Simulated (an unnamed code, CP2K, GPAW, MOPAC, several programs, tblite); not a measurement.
Many methods on one cell: MgHgO2 (ordering on zincblende)

MgHgO2 as one 4-atom ordering (R3m) on the zincblende lattice, relaxed with r2SCAN in the unnamed code, was computed with several methods. Space group R3m (No. 160), trigonal; conventional cell a = 3.364 Å, c = 17.572 Å, 14.35 Å³ an atom. Mg has 4 O at 1.93–2.02 Å; Hg has 4 O at 2.21–2.26 Å; O has 3 Mg at 2.02 Å and 1 Hg at 2.21 Å; O has 1 Mg at 1.93 Å and 3 Hg at 2.26 Å. These are computed values for a spin-unpolarised cell that may be hypothetical; none is a measurement.

```yaml
crystal:
  lattice:
    - [1.68192, 0.97105, 5.85723]
    - [-1.68192, 0.97105, 5.85723]
    - [0.00000, -1.94211, 5.85723]
  atoms:
    - { symbol: Mg, position: [0.00087, 0.00087, 0.00087] }
    - { symbol: Hg, position: [0.49191, 0.49191, 0.49191] }
    - { symbol: O, position: [0.36626, 0.36626, 0.36626] }
    - { symbol: O, position: [0.89096, 0.89096, 0.89096] }
```

Gaps and times are for a single point on this cell; volume and bulk modulus come from each method's own relaxation or energy curve at fixed shape, which is too stiff where a cell has free coordinates or axes. Times are rough, from shared hosts (Arm Neoverse V1), and each method has its own mesh and cell size. A double dagger marks a value from a curve with shape and coordinates held. PM6 (MOPAC), PM7 (MOPAC), GFN1-xTB (tblite) treat a cluster of cells at its zone centre, which samples few k points: where these miss a band edge, the gap comes out too large for that reason alone. Gaps from k meshes are read at a limited set of points (mesh, symmetry points, PBE's band edges), so each method's own least gap may be somewhat smaller. xTB and the PM methods were fitted mostly to molecules, and can miss a solid's gap by electronvolts. Minimal bases can be far off for gaps. d marks a direct gap, i an indirect one (no mark: not told apart), a dash a value that wasn't computed or didn't pass its checks.

```tsv
method	kind	gap (eV)	own volume (Å³/atom)	bulk modulus (GPa)	atoms computed	processor time
light PBE (260 eV and a coarse mesh)	light plane-wave	0	–	–	4	2.1 s
GFN1-xTB (tblite)	tight binding	0.25	13.25‡	65‡	108	–
PM6 (MOPAC)	semi-empirical	3.78	–	–	108	–
PM7 (MOPAC)	semi-empirical	2.91	–	–	108	–
PBE	semilocal	0	14.92	98‡	4	11 s
r2SCAN	semilocal	0.08 d	14.35	113‡	4	28 s
PBE/SZV (CP2K)	small basis	0	–	–	4	–
PBE/single zeta (GPAW)	small basis	0	–	–	4	–
PBE/DZVP (CP2K)	small basis	0	–	–	4	–
```

Volumes against r2SCAN's: PBE +4.0 %.

Runs without a result: GFN2-xTB (tblite) (single point).

With PBE the bands overlap or touch, or nearly. Semilocal functionals can close a real gap, so this doesn't show a metal; small gaps of other methods may in turn close between the points read or with spin-orbit coupling, and the solid may be a semimetal.

Spin-orbit coupling is left out; in compounds of Pb, Bi, Tl or Hg it can lower a gap by up to about 1 eV, split its edges or invert the bands.
